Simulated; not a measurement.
input.yaml

```yaml
crystal:
  lattice:
    - [4.8927743278, 0.0, 0.0]
    - [-2.4463871639, 4.2372668629, 0.0]
    - [0.0, 0.0, 2.9667224172]
  atoms:
    - { symbol: Mg, position: [0.0, 0.0, 0.0] }
    - { symbol: Mg, position: [0.3333333333, 0.6666666667, 0.5] }
    - { symbol: Mg, position: [0.6666666667, 0.3333333333, 0.5] }
hamiltonian:
  xc: pbe
  pseudopotentials:
    kind: paw
    paw:
      Mg: "pseudopotentials/Mg.paw"
basis:
  ecutwfc: 420
  fft_grid_basis: typed
kpoints:
  mp_grid: { grid: [8, 8, 11], shift: [0, 0, 0] }
magnetization:
  spin_polarized: false
scf:
  occupations: { method: fermi_dirac, width: 0.1 }
  lower_state_search: "off"
output:
  stress: true
```

Terminal output

```
Engine: dft, x86_64-unknown-linux-gnu
Pseudopotentials: kind: paw
Pseudopotential: Mg, paw, valence charge 10, recommended cutoff 420 eV (normal) 
Functional definition: PBE
  parameter kappa = 0.804
  parameter beta = 0.06672455060314922
  exchange = pbe_x(kappa = kappa, mu = beta*pi^2/3)
  correlation = pbe_c(beta = beta)
Crystal: 3 atoms, lattice volume = 61.506 Å³
Basis set: ecut = 420 eV, 1191 PW (Γ)
Bands: 19, of which v1, the nominal top of the filled ones, is band 15 counted from 1 (14 counted from 0)
Symmetry: 24 space group operations
Space group: P6/mmm (ITA 191), of the structure as read, at distance tolerance 3.9e-5 Å
k-points: 60 of 704
Non-local potential: Mg, projectors of the file, l = 0: 3, l = 1: 2, l = 2: 1
PAW form: soft (Blöchl's): semilocal exchange-correlation on the pseudo side does not see the compensation charge
PAW one-centre angular grid: Mg, 110 points (default); XC on 64 Gauss nodes
Initial density: superposition of atomic densities (neutral atoms: chi_scale 0, normalization atom), corrected by the library's trained network
Initial wavefunctions: pseudopotential atomic-orbital guess
Functional: x = pbe(κ = 0.804, μ = 0.2195149727645171), c = pbe(β = 0.06672455060314922)
SCF iter   1: F=—  HF=-5771.134311 eV  |F-HF|=—  |Δ(HF+E_count)|=         —  Δρ=7.40e-4  dr2=3.19e-4  ethr=1.77e-3  ⟨swp⟩=5.1  Hψ=4886  notcnv=0
SCF iter   2: F=—  HF=-5771.133572 eV  |F-HF|=—  |Δ(HF+E_count)|=   7.38e-4  Δρ=5.13e-4  dr2=1.69e-4  ethr=1.06e-6  ⟨swp⟩=2.9  Hψ=2550  notcnv=0
SCF iter   3: F=—  HF=-5771.133611 eV  |F-HF|=—  |Δ(HF+E_count)|=   3.91e-5  Δρ=2.21e-4  dr2=5.12e-5  ethr=5.62e-7  ⟨swp⟩=3.0  Hψ=1987  notcnv=0
SCF iter   4: F=—  HF=-5771.133598 eV  |F-HF|=—  |Δ(HF+E_count)|=   1.37e-5  Δρ=1.13e-4  dr2=8.67e-6  ethr=1.71e-7  ⟨swp⟩=1.9  Hψ=1266  notcnv=0
SCF iter   5: F=—  HF=-5771.133593 eV  |F-HF|=—  |Δ(HF+E_count)|=   4.54e-6  Δρ=1.36e-5  dr2=2.03e-7  ethr=2.89e-8  ⟨swp⟩=2.0  Hψ=1839  notcnv=0
SCF iter   6: F=—  HF=-5771.133593 eV  |F-HF|=—  |Δ(HF+E_count)|=   1.05e-8  Δρ=1.24e-5  dr2=1.49e-7  ethr=3.33e-10  ⟨swp⟩=4.9  Hψ=3506  notcnv=0
SCF iter   7: F=-5771.133593 eV  HF=-5771.133593 eV  |F-HF|=3.51e-8  |Δ(HF+E_count)|=   4.58e-8  Δρ=6.86e-6  dr2=4.22e-8  ethr=3.33e-10  ⟨swp⟩=2.9  Hψ=3612  notcnv=0
SCF 1 converged in 7 iterations: F = -5771.133593 eV  dr2 = 4.22e-8
SCF converged after 7 iterations
Free energy (F): -5771.133593 eV
Harris-Foulkes:  -5771.133593 eV  (|F-HF|=3.51e-8)
Internal energy: -5771.096939 eV  (E = F + TS)
E sigma→0 (E₀):  -5771.115266 eV
Entropy (-TS):   -0.036655 eV (-12.218 meV/atom)
Fermi energy:    6.668578 eV
--- Per-component energies (eV) ---
  E_band       = -1041.212908
  E_kinetic    = 226.924709
  E_local      = -4731.695164  (includes V_loc(G=0)·N_el)
  E_nonlocal   = 287.259277
  E_hartree    = 1685.488009
  E_xc         = -86.679415
  E_vxc        = -111.888330  (∫ρ·V_xc dr)
  E_paw        = -876.659144  (= ΣΔE_a)
  E_vpaw       = -82.793521  (= ΣTr[D̂ρ^β])
  E_aug_tail   = -0.000010  (compensation charges beyond the density's cutoff)
  E_ewald      = -2275.735200
  E_smearing   = -0.036655  (= −TS)
  E_closure    = -0.000000  (closes the sum)
  Σ components = -5771.133593   (vs F -5771.133593, Δ=0.00e0)
--- Stress (GPa, compression-positive) ---
        5.553415       0.000000       0.000000
        0.000000       5.553415       0.000000
        0.000000       0.000000       5.584574
  P = ⅓ Tr σ = 5.5638 GPa (55.638 kbar)
```

The PBE equation of state behind this (3 atoms in its input) took 5.1 s on one thread (processor not recorded). The program was a development build.
